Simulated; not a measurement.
Antifluorite Be2C, relaxed with r2SCAN: space group Fm-3m (No. 225), cubic; a = 4.321 Å in the conventional setting, 6.72 Å³ an atom. Around C lie 8 Be at 1.87 Å; around Be lie 4 C at 1.87 Å. The cell was then strained (x, y and z are the cube axes), with the atoms relaxed again; stress is positive in compression. Calculated for a static, non-magnetic cell.

- Uniaxial +1.27 % along z, other directions held: r2SCAN's stress changes by -7.51 GPa along the strain and -0.06 GPa across it.
- Epitaxial strain of +1.92 % in the (001) plane: the free normal strain is -0.04 % and the in-plane stress changes by -10.92 GPa.

Question: Estimate C₁₁, C₁₂ and the bulk modulus from the uniaxial step.

Answer: With compression positive, C₁₁ ≈ −Δσ∥/ε = (+7.51)/(+0.0127) = 591 GPa and C₁₂ ≈ (+0.06)/(+0.0127) = 5 GPa; B = (C₁₁ + 2C₁₂)/3 = 200 GPa. A one-sided step carries third-order terms: it reads low by some per cent.

Question: What do the film's normal strain and stress say about the elastic constants?

Answer: ε⊥/ε∥ = (-0.0004)/(+0.0192) = -0.02, which linear elasticity sets to −2C₁₂/C₁₁ = -0.02 from the uniaxial step. The biaxial modulus is M = −Δσ/ε∥ = 569 GPa (C₁₁ + C₁₂ − 2C₁₂²/C₁₁ = 596 GPa).

Question: How much elastic energy does the film store, with 6.72 Å³ an atom?

Answer: u = M ε∥² = −Δσ ε∥ = +10.92 × (+0.0192) = 0.2097 GPa, and 1 GPa Å³ is 6.2415 meV: 8.80 meV an atom. The total energies of the two runs differ by 9.14 meV an atom.

Cost: 6 timed runs behind this (inputs of 3 atoms) took 0.44 to 1.7 s of wall time each (median 1.1 s), on 2 to 4 threads of Arm Neoverse V1 (where recorded). Among them: r2SCAN single point (3 runs), 0.72 to 1.1 s each on 2 to 4 threads; r2SCAN relaxation, 1.5 s on 2 threads. The times give a sense of scale, and aren't a controlled comparison. Some hosts were shared, and the program was a development build.
